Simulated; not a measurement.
TaNO at a changed volume — O-17 NMR of the central transition

Cell: a structure deposited in the COD, relaxed with PBE at fixed cell and then changed (volume scaled by 0.95).

```
Ta N O
1.0
     4.90541    0.00000    0.00000
     0.00000    4.96439    0.00000
    -0.87009    0.00000    5.03725
Ta N O
4 4 4
Direct
  0.29376 0.04566 0.21589
  0.70624 0.54566 0.28411
  0.70624 0.95434 0.78411
  0.29376 0.45434 0.71589
  0.44285 0.75589 0.47979
  0.55715 0.25589 0.02021
  0.55715 0.24411 0.52021
  0.44285 0.74411 0.97979
  0.06210 0.32583 0.34671
  0.93790 0.82583 0.15329
  0.93790 0.67417 0.65329
  0.06210 0.17417 0.84671
```

Sites (sets of like atoms) are named by element and the number of their first atom in this list.

The numbers come from a DFT calculation (PBE, plane waves and PAW (field gradients read without the response of the frozen cores, which leaves them typically 4 to 6 % off), scalar-relativistic, 420 eV cutoff, Γ-centred 4×4×4 k-points, Fermi–Dirac smearing 0.02 eV).

O-17 has I = 5/2 and Q = -25.58 mb (Pyykkö 2018); at 14.1 T its Larmor frequency is ν₀ = 81.4 MHz. Only the quadrupole interaction is simulated: positions count from each site's isotropic chemical shift, and J coupling is left out, as are shift anisotropy and dipolar coupling, which fast spinning averages.

(1) What does the O-17 spectrum (fast magic-angle spinning) show for each site?

Answers

(1) 

```json
{"site": "O", "first shell": "3 Ta at 1.98–2.13 Å", "C_Q (MHz)": "1.63", "η": "0.90", "P_Q (MHz)": "1.83", "δ_QIS (ppm)": "-3.04", "breadth (kHz)": "0.552"}
```

δ_QIS = −(ν_Q²/30ν₀²)[I(I+1) − 3/4](1 + η²/3) × 10⁶ ppm with ν_Q = 3|C_Q|/[2I(2I−1)]; it falls as 1/B₀² in ppm, and the breadth as 1/B₀ in kHz.

Without spin–orbit coupling the gradients at and beside Ta can be off by some per cent, at some sites by more. At this changed cell the PBE pressure is 20 GPa. The atoms aren't relaxed in the changed cell (largest force 0.3 eV/Å).

The run behind this (12 atoms in its input) took 16 s of wall time on one thread of Intel Xeon Platinum 8375C (Ice Lake), with a peak memory of 0.54 GiB. The command was `dft run input.yaml --threads 1 --pin off --max-ram 3072MiB --backend cpu --events-out ev --progress --plain --runs-dir out`. The host was shared, and the program was a development build.
